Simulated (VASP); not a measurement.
Input of a VASP 6.6.1 run:

The input INCAR:

```
ALGO = Fast
EDIFF = 1E-6
ENCUT = 520
GGA = PS
ISIF = 2
ISMEAR = -1
LASPH = T
LCHARG = T
LELF = T
LREAL = F
LVHAR = T
LWAVE = F
NBANDS = 16
NELM = 60
PREC = Accurate
SIGMA = 0.1
```

KPOINTS

```
k-points
0
Gamma
  7 7 7
```

POSCAR

```
AgBr
1.0
    0.0000000000      3.0162590000      3.0162590000
    3.0162590000      0.0000000000      3.0162590000
    3.0162590000      3.0162590000      0.0000000000
Ag Br
1 1
Direct
    0.0000000000      0.0000000000      0.0000000000
    0.2500000000      0.2500000000      0.2500000000
```

Potentials or basis: VASP PAW PBE potentials, release 64 (Ag, Br).

Launch:

```bash
$ cat potpaw_PBE.64/Ag/POTCAR potpaw_PBE.64/Br/POTCAR > POTCAR
$ mpirun -np 1 vasp_std > vasp.out
```

(1) Predict the pressure.

(2) What does it give for the band gap on the k mesh?

Answers

(1) 2.1 GPa.

(2) 0.83 eV, direct.

Caveat: the PAW data sets were made with another functional, which shifts forces and pressure a little.

Cost: the PBEsol single point behind this (2 atoms in its input) needed 6.7 s (wall time) on one MPI rank of Intel Xeon 6975P-C (Granite Rapids). The host was shared with other jobs.
